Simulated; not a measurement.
# Zn₂PHO₅ — field gradients at the nuclei

The cell is a COD entry, its atoms then relaxed with PBE in this cell.

Space group P-1 (No. 2); a = 5.5517, b = 5.7001, c = 6.4707 Å, α = 77.33°, β = 77.19°, γ = 86.88°.

| site | Wyckoff | site symmetry | x | y | z |
| --- | --- | --- | --- | --- | --- |
| Zn1 | 2i | 1 | 0.6158 | 0.7516 | 0.4910 |
| Zn3 | 2i | 1 | 0.9717 | 0.2605 | 0.1894 |
| H | 2i | 1 | 0.5633 | 0.0942 | 0.1748 |
| P | 2i | 1 | 0.1676 | 0.7508 | 0.2731 |
| O9 | 2i | 1 | 0.2312 | 0.0101 | 0.1457 |
| O11 | 2i | 1 | 0.0577 | 0.6131 | 0.1329 |
| O13 | 2i | 1 | 0.4059 | 0.6178 | 0.3283 |
| O15 | 2i | 1 | 0.0271 | 0.2470 | 0.5122 |
| O17 | 2i | 1 | 0.6383 | 0.1107 | 0.2947 |

One atom of each set is listed.

The numbers come from a DFT calculation (r2SCAN, plane waves and PAW, scalar-relativistic, 500 eV cutoff, Γ-centred 4×4×4 k-points, Fermi–Dirac smearing 0.02 eV).

V_zz is the principal component of the electric field gradient with the largest magnitude, η = (V_xx − V_yy)/V_zz and C_Q = eQV_zz/h.

⁶⁷Zn: I = 5/2, Q = 122.0 mb; ²H: I = 1, Q = 2.858 mb; 17O: I = 5/2, Q = -25.58 mb. Quadrupole moments are those of Pyykkö's year-2017 table.

```csv
site,atoms,first shell,V_zz (10²¹ V/m²),η,C_Q (MHz)
Zn1,2,5 O at 1.98–2.17 Å,-3.65,0.77,-10.8
Zn3,2,5 O at 1.99–2.16 Å,2.00,0.79,5.90
H,2,1 O at 0.98 Å; also 2 O at 1.99–2.32 Å,3.58,0.02,0.247
P,2,4 O at 1.54–1.56 Å,-1.12,0.40,–
O9,2,"1 P at 1.54 Å, 1 Zn at 1.99 Å; also 1 H at 1.99 Å, 1 Zn at 3.24 Å",9.09,0.47,-5.62
O11,2,"1 P at 1.56 Å, 2 Zn at 2.03–2.09 Å; also 1 Zn at 3.18 Å",9.24,0.55,-5.71
O13,2,"1 P at 1.56 Å, 2 Zn at 2.01–2.17 Å",8.97,0.56,-5.55
O15,2,"1 P at 1.56 Å, 2 Zn at 1.98–2.16 Å; also 1 Zn at 3.11 Å",9.67,0.93,-5.98
O17,2,"1 H at 0.98 Å, 3 Zn at 1.99–2.15 Å",8.89,0.35,-5.50
```

At O11 and O13 V_zz points along its shortest bond, to P (within 7°) in each case. At H V_zz points along its bond to O (within 2°). At O9 V_zz points along the shorter of its two bonds, to P (within 12°).

P has no stable isotope with a ground-state quadrupole moment in the table, so no C_Q is given.

The largest force is 0.6 eV/Å, so the atoms aren't at the calculated equilibrium and relaxing them would move these values. With these PAW files V_zz is typically within 2 to 3 % of all-electron values, but misses above 10 % occur on Zn. Where η is near 1 the sign of V_zz means little.

The run took 2.1 min of wall time (2.1 min of CPU time) and 1.1 GiB at its peak, on 1 thread of Arm Neoverse V1 (aarch64; 8 cores open to the job, memory cap 3.0 GiB, no GPU), a shared host with a load of 0.5 a core.
